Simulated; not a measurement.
The calculation used DFT PBE, scalar-relativistic, plane waves, PAW. All cells share a 420 eV cutoff and Γ-centred k meshes spaced at most about 0.3 Å⁻¹ (about 0.25 or finer for metals, 2π included). No spin polarisation.

All energies are static (0 K, no zero-point motion).

Question: Which of these relaxed structures of Y2LuN3 is the lowest in energy?
A.

```xyz
6
Lattice="3.3292 0.0000 0.0000 0.0000 3.3292 0.0000 0.0000 0.0000 9.2254" Properties=species:S:1:pos:R:3 pbc="T T T"
Y     0.0000    1.6646    5.8368
Y     1.6646    0.0000    3.3885
Lu    0.0000    0.0000    0.0000
N     1.6646    1.6646    0.0000
N     0.0000    1.6646    3.4928
N     1.6646    0.0000    5.7326
```

B.

```xyz
6
Lattice="3.4352 0.0000 0.0000 -1.7176 2.9750 0.0000 0.0000 0.0000 8.4162" Properties=species:S:1:pos:R:3 pbc="T T T"
Y     0.0000    1.9833    5.6307
Y     1.7176    0.9917    2.7855
Lu    0.0000    0.0000    0.0000
N     0.0000    1.9833    1.3612
N     1.7176    0.9917    7.0550
N     0.0000    0.0000    4.2081
```

Answer: B. The other, A, lies 0.51 eV/atom higher. Forms: B P-3m1; A P-4m2. Counting N atoms around Lu and Y (those within 1.25 times the shortest such distance or 1.15 times the sum of covalent radii, 1.27 where that leaves under three): B has Y 6, Lu 6; A has Y 5, Lu 4. Both come from invented guesses.

Cells relaxed within their symmetry can be saddle points. Some types were kept out of the candidates beforehand, so the set may lack a known form.
